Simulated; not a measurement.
**Stability checks on a candidate for AgF**

It was reached by relaxing an invented guess, and it needn't be the stable form of this composition.

Theory: DFT PBE, scalar-relativistic, plane waves, PAW. Settings of the last relaxation (2-atom cell): 420 eV, 10×8×1 k points, Gaussian smearing of 0.02 eV, no spin polarisation.

Only a and b repeat, and vacuum parts the sheet from its images along c.

```xyz
2
Lattice="3.1221 0.0000 0.0000 0.0000 4.1429 0.0000 0.0000 0.0000 23.8000" Properties=species:S:1:pos:R:3 pbc="T T F"
Ag    0.0000    2.0714    7.0000
F     0.0000    0.0000    7.0000
```

The zero of energy is the elements' standard structures at the same level (F₂ as a molecule); no fitted shifts are applied.

Task: These tests were run: energy against the elements; phonons on a 2×2×1 q mesh. What do they show?

Result:

| test | result |
| --- | --- |
| energy against the elements | −0.777 eV/atom |
| phonons on a 2×2×1 q mesh | imaginary modes down to 84i cm⁻¹ |

It fails one test: phonons on a 2×2×1 q mesh. So it isn't even a local minimum.

The run for the phonons used a 10×8×1 k mesh.

Wall time of the runs, where recorded: PBE single point (2 atoms), 12 s; PBE cell relaxation (3 runs, 2 atoms), 40 s to 2.1 min each; PBE phonon run, 11 min. They ran on one thread of Arm Neoverse N1. This isn't a like-for-like benchmark. The hosts were shared with other jobs. The program was a development build.
